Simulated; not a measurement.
Structure optimisation: vanadium, simple cubic

Level of theory: DFT, PBEsol, plane waves (420 eV) with PAW, scalar-relativistic. (PAW data from PBE, frozen cores regenerated.)

k-point mesh 13×13×13, Fermi-Dirac smearing 0.1 eV, no spin polarisation. Cell and atoms relax.

Starting structure:

```
CELL_PARAMETERS angstrom
2.46252 0.00000 0.00000
0.00000 2.46252 0.00000
0.00000 0.00000 2.46252
ATOMIC_POSITIONS crystal
V 0.00000 0.00000 0.00000
```

Question: What cell does the relaxation end in?

Answer: Pm-3m with a = 2.411 Å; 14.01 Å³ per atom against 14.93 at the start (-6.2 %).

Question: How much energy does the relaxation gain?

Answer: 25.6 meV per atom.

Time and hardware: the PBEsol relaxation behind this took 2.6 s on 2 threads of Arm Neoverse V2. The host was shared with other jobs. The program was a development build.
